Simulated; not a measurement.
Theory: DFT PBE, scalar-relativistic, plane waves, PAW. All cells share a 420 eV cutoff and Γ-centred k meshes spaced about 0.3 Å⁻¹ or finer (0.25 for metals, 2π included). No spin polarisation in the final relaxations.

These are static total energies at zero pressure. All come from trial cells, and lower structures may exist.

Question: Order these relaxed structures of Ca2TaO4 by energy, lowest first, with the energy over the lowest of them.
A.

```
Ca Ta O
1.0
    -2.00483    2.00483    6.00028
     2.00483   -2.00483    6.00028
     2.00483    2.00483   -6.00028
Ca Ta O
2 1 4
Direct
  0.35324 0.35324 0.00000
  0.64676 0.64676 0.00000
  0.00000 0.00000 0.00000
  0.16993 0.16993 0.00000
  0.83007 0.83007 0.00000
  0.50000 0.00000 0.50000
  0.00000 0.50000 0.50000
```

B.

```
Ca Ta O
1.0
     2.75904   -5.86555    0.00000
     2.75904    5.86555    0.00000
     0.00000    0.00000    5.87709
Ca Ta O
4 2 8
Direct
  0.64795 0.35205 0.02451
  0.85205 0.14795 0.52451
  0.35205 0.64795 0.97549
  0.14795 0.85205 0.47549
  0.50000 0.50000 0.50000
  0.00000 0.00000 0.00000
  0.22343 0.27657 0.25000
  0.72343 0.77657 0.25000
  0.27657 0.22343 0.75000
  0.77657 0.72343 0.75000
  0.83090 0.16910 0.91994
  0.66910 0.33090 0.41994
  0.16910 0.83090 0.08006
  0.33090 0.66910 0.58006
```

C.

```
Ca Ta O
1.0
     0.00000    4.71390    4.71390
     4.71390    0.00000    4.71390
     4.71390    4.71390    0.00000
Ca Ta O
4 2 8
Direct
  0.62500 0.12500 0.12500
  0.12500 0.62500 0.12500
  0.12500 0.12500 0.62500
  0.12500 0.12500 0.12500
  0.75000 0.75000 0.75000
  0.50000 0.50000 0.50000
  0.86614 0.86614 0.40159
  0.86614 0.40159 0.86614
  0.86614 0.86614 0.86614
  0.40159 0.86614 0.86614
  0.38386 0.38386 0.84841
  0.38386 0.38386 0.38386
  0.84841 0.38386 0.38386
  0.38386 0.84841 0.38386
```

D.

```
Ca Ta O
1.0
     5.78360    0.00000    0.00000
     0.00000    9.81254    0.00000
     0.00000    0.00000    3.19978
Ca Ta O
4 2 8
Direct
  0.92655 0.67664 0.50000
  0.07345 0.32336 0.50000
  0.57345 0.17664 0.50000
  0.42655 0.82336 0.50000
  0.50000 0.50000 0.00000
  0.00000 0.00000 0.00000
  0.37471 0.31016 0.00000
  0.62529 0.68984 0.00000
  0.26556 0.54749 0.50000
  0.73444 0.45251 0.50000
  0.12529 0.81016 0.00000
  0.87471 0.18984 0.00000
  0.76556 0.95251 0.50000
  0.23444 0.04749 0.50000
```

Answer: D (0 meV/atom), B (14 meV/atom), A (49 meV/atom), C (113 meV/atom). Forms: D Pbam; B Cmce; A I4/mmm; C Fd-3m. Counting O atoms around Ca and Ta (those within 1.25 times the shortest such distance or 1.15 times the sum of covalent radii; a plus sign parts nearer from farther groups): D has Ca 6+1, Ta 6; B has Ca 2+2+4, Ta 6; A has Ca 1+4, Ta 6; C has Ca 6, Ta 4.

The k mesh leaves some 4 meV/atom of noise in the energy of each metallic cell. These runs have no spin–orbit coupling, which can matter for Ta. In I4/mmm an odd number of electrons in the primitive cell allows no gap without spin; a larger cell or a magnetic state could open one. A magnetic state wasn't ruled out in cells without spin, among them Pbam, Cmce, Fd-3m. The Pbam cell has imaginary phonons, to 312i cm⁻¹ on its k mesh, which in a cell without a gap can be an artefact. Without a clear test, and held by symmetry: Cmce, I4/mmm and Fd-3m. Some structure types and database cells were kept out of the candidates from the start, so a known form may be missing.

Timing: 8 of the runs behind this (PBE cell relaxation; inputs of 7 to 14 atoms) took 20 s to 12 min of wall time each (median 1.8 min), on one thread of Intel Xeon at 2.7 GHz. Launch command: `dft run input.yaml --threads 1 --pin off --max-ram 2560MiB --backend cpu --events-out ev --progress --plain --runs-dir out`. The hosts were shared, so the times are rough. The program was a development build.
